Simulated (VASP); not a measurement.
# MoS2 in VASP: single point with LDA

Aim: the single point of MoS2 with LDA.

Program: VASP 6.6.1. These are calculated values, not measurements. Logs are shortened: lines on timing, memory, paths and dates and some standing lists are left out, and cuts for length are marked.

**1. The structure**

The cell holds a slab with vacuum, 3 atoms: a = 3.120 Å, b = 3.120 Å, c = 24.903 Å, α = 90.00°, β = 90.00°, γ = 120.00°.

The cell was built by a generator and needn't be a form met in nature.

**2. Single point, LDA**

Input file INCAR:

```
SYSTEM = MoS2
PREC = Accurate
ENCUT = 520
EDIFF = 1E-6
ISMEAR = 0
SIGMA = 0.04
LREAL = .FALSE.
LASPH = .TRUE.
NELM = 100
ALGO = Normal
ISIF = 2
LWAVE = .FALSE.
LCHARG = .FALSE.
LDIPOL = .TRUE.
IDIPOL = 3
DIPOL = 0.5 0.5 0.645
GGA = CA
NBANDS = 20
```

Input file KPOINTS:

```
Automatic mesh
0
G
  12 12 1
  0 0 0
```

Input file POSCAR:

```
MoS2
1.0
    3.1199601720      0.0000000000      0.0000000000
   -1.5599800860      2.7019647678      0.0000000000
    0.0000000000      0.0000000000     24.9032811654
S Mo
2 1
Direct
    0.6666666667      0.3333333333      0.5824445931
    0.6666666667      0.3333333333      0.7081300059
    0.0000000000      1.0000000000      0.6457148315
```

Potentials or basis: VASP PAW LDA potentials, release 64 (S, Mo_sv).

Run with:

```console
$ cat potpaw_LDA.64/S/POTCAR potpaw_LDA.64/Mo_sv/POTCAR > POTCAR
$ mpirun -np 1 vasp_std > vasp.out
```

OUTCAR:

```text
SYSTEM = MoS2
   PREC = Accurate
   ENCUT = 520
   EDIFF = 1E-6
   ISMEAR = 0
   LREAL = .FALSE.
   LASPH = .TRUE.
   NELM = 100
   ISIF = 2
   GGA = CA

 ion  position               nearest neighbor table
   1  0.667  0.333  0.582-   3 2.39   3 2.39   3 2.39
   2  0.667  0.333  0.708-   3 2.38   3 2.38   3 2.38
   3  0.000  0.000  0.646-   2 2.38   2 2.38   2 2.38   1 2.39   1 2.39   1 2.39

  LATTYP: Found a hexagonal cell.
 ALAT       =     3.1199601720
 C/A-ratio  =     7.9819227787

  Lattice vectors:

 A1 = (   3.1199601720,   0.0000000000,   0.0000000000)
 A2 = (  -1.5599800860,   2.7019647678,   0.0000000000)
 A3 = (   0.0000000000,   0.0000000000,  24.9032811654)

Analysis of symmetry for initial positions (statically):
=====================================================================
 Subroutine PRICEL returns:
 Original cell was already a primitive cell.

 Routine SETGRP: Setting up the symmetry group for a
 hexagonal supercell.

 Subroutine GETGRP returns: Found  6 space group operations
 (whereof  6 operations were pure point group operations)
 out of a pool of 24 trial point group operations.

The static configuration has the point symmetry C_3v.

Analysis of symmetry for dynamics (positions and initial velocities):
=====================================================================
 Subroutine PRICEL returns:
 Original cell was already a primitive cell.

 Routine SETGRP: Setting up the symmetry group for a
 hexagonal supercell.

 Subroutine GETGRP returns: Found  6 space group operations
 (whereof  6 operations were pure point group operations)
 out of a pool of 24 trial point group operations.

The dynamic configuration has the point symmetry C_3v.

 Subroutine INISYM returns: Found  6 space group operations
 (whereof  6 operations are pure point group operations),
 and found     1 'primitive' translations

----------------------------------------------------------------------------------------

                                     Primitive cell

  volume of cell :     209.9352

  direct lattice vectors                    reciprocal lattice vectors
     3.119960172  0.000000000  0.000000000     0.320516912  0.185050525  0.000000000
    -1.559980086  2.701964768  0.000000000     0.000000000  0.370101051  0.000000000
     0.000000000  0.000000000 24.903281165     0.000000000  0.000000000  0.040155351

  length of vectors
     3.119960172  3.119960172 24.903281165     0.370101051  0.370101051  0.040155351

  position of ions in fractional coordinates (direct lattice)
     0.666666667  0.333333333  0.582444593
     0.666666667  0.333333333  0.708130006
     0.000000000  0.000000000  0.645714832

  ion indices of the primitive-cell ions
   primitive index   ion index
                 1           1
                 2           2
                 3           3

----------------------------------------------------------------------------------------

 KPOINTS: Automatic mesh

Automatic generation of k-mesh.
 Grid dimensions read from file:
 generate k-points for:   12   12    1

 Generating k-lattice:

  Cartesian coordinates                     Fractional coordinates (reciprocal lattice)
     0.026709743  0.015420877  0.000000000     0.083333333  0.000000000  0.000000000
     0.000000000  0.030841754  0.000000000     0.000000000  0.083333333  0.000000000
     0.000000000  0.000000000  0.040155351     0.000000000  0.000000000  1.000000000

  Length of vectors
     0.030841754  0.030841754  0.040155351

  Shift w.r.t. Gamma in fractional coordinates (k-lattice)
     0.000000000  0.000000000  0.000000000

 Subroutine IBZKPT returns following result:
 ===========================================

 Found     19 irreducible k-points:

 Following reciprocal coordinates:
            Coordinates               Weight
  0.000000  0.000000  0.000000      1.000000
  0.083333 -0.000000  0.000000      6.000000
  0.166667 -0.000000  0.000000      6.000000
  0.250000 -0.000000  0.000000      6.000000
  0.333333 -0.000000  0.000000      6.000000
  0.416667 -0.000000  0.000000      6.000000
[... 11 lines left out ...]
  0.333333  0.250000  0.000000     12.000000
  0.333333  0.333333  0.000000      2.000000
   k-points           NKPTS =     19   k-points in BZ     NKDIM =     19   number of bands    NBANDS=     20
   number of dos      NEDOS =    301   number of ions     NIONS =      3
   total plane-waves  NPLWV = 110592
   dimension x,y,z NGX =    24 NGY =   24 NGZ =  192
   dimension x,y,z NGXF=    48 NGYF=   48 NGZF=  384
   ions per type =               2   1
   NGX,Y,Z   is equivalent  to a cutoff of  12.79, 12.79, 12.82 a.u.
   NGXF,Y,Z  is equivalent  to a cutoff of  25.58, 25.58, 25.63 a.u.
 SYSTEM =  MoS2
   PREC   = accura    normal or accurate (medium, high low for compatibility)
   ISTART =      0    job   : 0-new  1-cont  2-samecut
   ICHARG =      2    charge: 1-file 2-atom 10-const
   ISPIN  =      1    spin polarized calculation?
   LNONCOLLINEAR =      F non collinear calculations
   LSORBIT =      F    spin-orbit coupling
   LASPH  =      T    aspherical Exc in radial PAW
   ENCUT  =  520.0 eV  38.22 Ry    6.18 a.u.   5.80  5.80 46.30*2*pi/ulx,y,z
   NELM   =    100;   NELMIN=  2; NELMDL= -5     # of ELM steps
   EDIFF  = 0.1E-05   stopping-criterion for ELM
   LREAL  =      F    real-space projection
   EDIFFG = 0.1E-04   stopping-criterion for IOM
   NSW    =      0    number of steps for IOM
   IBRION =     -1    ionic relax: 0-MD 1-quasi-New 2-CG
   NFREE  =      0    steps in history (QN), initial steepest desc. (CG)
   ISIF   =      2    stress and relaxation
   ISYM   =      2    0-nonsym 1-usesym 2-fastsym
   POTIM  = 0.5000    time-step for ionic-motion
   TEBEG  =    0.0;   TEEND  =   0.0 temperature during run
   PSTRESS=    0.0 pullay stress
   NELECT =      26.0000    total number of electrons
   NUPDOWN=      -1.0000    fix difference up-down
   EMIN   =  10.00;   EMAX   =-10.00  energy-range for DOS
   EFERMI =   0.00;   METHOD = LEGACY
   ISMEAR =     0;   SIGMA  =   0.04  broadening in eV -4-tet -1-fermi 0-gaus
   EFERMI_NEDOS =   21; number of points for ismear=-14 and -15
   IALGO  =     38    algorithm
   IMIX   =      4    mixing-type and parameters
     AMIX     =   0.40;   BMIX     =  1.00
     AMIX_MAG =   1.60;   BMIX_MAG =  1.00
  volume/ion in A,a.u.               =      69.98       472.24
  Fermi-wavevector in a.u.,A,eV,Ry     =   0.816026  1.542066  9.060106  0.665899
  Thomas-Fermi vector in A             =   1.926220
   LORBIT       =      0    0 simple, 1 ext, 2 COOP (PROOUT), +10 PAW based schemes
   GGA     = CA    functional components
   LHFCALC =     F    Hartree Fock is set to
   AEXX    =    0.0000 exact exchange contribution
   IVDW    =     0    specifies the selected vdW correction
   LEPSILON=     F    determine dielectric tensor
   LRPA    =     F    only Hartree local field effects (RPA)
 non-spin polarized calculation
 Gauss-broadening in eV      SIGMA  =   0.04
  energy-cutoff  :      520.00
  volume of cell :      209.94
 maximum number of plane-waves:      5686
 NGX is ok and might be reduce to    24
   NGX = 11   NGY = 11   NGZ = 93

 dipolmoment           0.000000      0.000000     -0.000509 electrons x Angstroem

 number of electron      26.0000000 magnetization

 dipolmoment           0.000000      0.000000      0.000814 electrons x Angstroem

 Free energy of the ion-electron system (eV)
  ---------------------------------------------------
  ext. energy  EPLUGINS =         0.00000000
  ---------------------------------------------------
  free energy    TOTEN  =       -24.36239528 eV

  energy without entropy =      -24.36239528  energy(sigma->0) =      -24.36239528

 E-fermi :  -2.5619     XC(G=0):  -3.2057

 val. band max:       -2.8665711419   @ k =   0.3333   0.3333   0.0000
 cond. band min:      -0.9758746104   @ k =   0.3333   0.3333   0.0000
 fundamental gap:      1.8906965315
 Fermi energy:        -2.5619093547

 k-point     1 :       0.0000    0.0000    0.0000
  band No.  band energies     occupation
      1     -63.2891      2.00000
      2     -37.6813      2.00000
      3     -37.3823      2.00000
      4     -37.3823      2.00000
      5     -17.0807      2.00000
      6     -15.7276      2.00000
[... 12 lines left out ...]
     19       2.8859      0.00000
     20       3.3900      0.00000

 k-point     2 :       0.0833   -0.0000    0.0000
  band No.  band energies     occupation
      1     -63.2857      2.00000
      2     -37.6750      2.00000
      3     -37.4145      2.00000
      4     -37.3896      2.00000
      5     -16.9679      2.00000
      6     -15.6809      2.00000
[... 12 lines left out ...]
     19       3.0269      0.00000
     20       3.5592      0.00000

 k-point     3 :       0.1667   -0.0000    0.0000
  band No.  band energies     occupation
      1     -63.2765      2.00000
      2     -37.6576      2.00000
      3     -37.5016      2.00000
      4     -37.4094      2.00000
      5     -16.6467      2.00000
      6     -15.5483      2.00000
[... 12 lines left out ...]
     19       3.4351      0.00000
     20       3.9909      0.00000

 k-point     4 :       0.2500   -0.0000    0.0000
  band No.  band energies     occupation
      1     -63.2639      2.00000
      2     -37.6338      2.00000
      3     -37.6187      2.00000
      4     -37.4362      2.00000
      5     -16.1687      2.00000
      6     -15.3527      2.00000
[... 314 lines left out ...]
 k-point    18 :       0.3333    0.2500    0.0000
  band No.  band energies     occupation
      1     -63.2339      2.00000
      2     -37.7673      2.00000
      3     -37.6253      2.00000
      4     -37.5771      2.00000
      5     -14.7790      2.00000
      6     -14.7345      2.00000
[... 12 lines left out ...]
     19       5.4267      0.00000
     20       6.4372      0.00000

 k-point    19 :       0.3333    0.3333    0.0000
  band No.  band energies     occupation
      1     -63.2322      2.00000
      2     -37.7320      2.00000
      3     -37.6802      2.00000
      4     -37.5739      2.00000
      5     -14.7147      2.00000
      6     -14.6596      2.00000
[... 12 lines left out ...]
     19       4.6950      0.00000
     20       6.7067      0.00000

------------------------ aborting loop because EDIFF is reached ----------------------------------------

 vacuum level on the upper side and lower side of the slab       (xc-potential included)         0.001        -0.017

  FORCE on cell =-STRESS in cart. coord.  units (eV):
  Direction    XX          YY          ZZ          XY          YZ          ZX
  --------------------------------------------------------------------------------------
  -------------------------------------------------------------------------------------
  Total       -0.2138168     -0.2138168     -0.7184951      0.0000000      0.0000000     -0.0000000
  in kB       -1.6318009     -1.6318009     -5.4833894      0.0000000      0.0000000     -0.0000000
  external PRESSURE =      -2.9156637 kB  Pullay stress =       0.0000000 kB

 VOLUME and BASIS-vectors are now :
 -----------------------------------------------------------------------------
  energy-cutoff  :      520.00
  volume of cell :      209.94
      direct lattice vectors                 reciprocal lattice vectors
     3.119960172  0.000000000  0.000000000     0.320516912  0.185050525  0.000000000
    -1.559980086  2.701964768  0.000000000     0.000000000  0.370101051  0.000000000
     0.000000000  0.000000000 24.903281165     0.000000000  0.000000000  0.040155351

 POSITION                                       TOTAL-FORCE (eV/Angst)
 -----------------------------------------------------------------------------------
      1.55998      0.90065     14.50478         0.000000      0.000000      0.387540
      1.55998      0.90065     17.63476        -0.000000     -0.000000     -0.053338
      0.00000      0.00000     16.08042        -0.000000     -0.000000     -0.334202
 -----------------------------------------------------------------------------------
    total drift:                               -0.000000      0.000000      0.000115

  FREE ENERGIE OF THE ION-ELECTRON SYSTEM (eV)
  ---------------------------------------------------
  free  energy   TOTEN  =       -24.3623952829 eV

  energy  without entropy=      -24.3623952829  energy(sigma->0) =      -24.36239528

 vacuum level on the upper side and lower side of the slab         3.263         3.246
```

It took 62 s on 1 thread of Intel Xeon Platinum 8488C (Sapphire Rapids), shared host; peak memory 0.28 GiB.

What came out:

```yaml
Free_energy: -24.3624 eV
Largest_force: 0.388 eV/Å
Band_gap_on_the_k_mesh: 1.89 eV, direct
```

Forces in eV/Å, atoms in the order of the input:
```
S    0.000  0.000  0.388
S    0.000  0.000 -0.053
Mo   0.000  0.000 -0.334
```

Levels at points of the mesh, in eV from the valence-band top:
```csv
k point,band 10,band 11,band 12,band 13,band 14,band 15,band 16,band 17
"(0.00, 0.00, 0.00)",-1.93,-1.41,-1.41,-0.16,2.94,2.94,3.21,3.21
"(0.50, 0.00, 0.00)",-3.18,-1.97,-0.81,-0.65,2.48,2.96,3.95,4.51
```
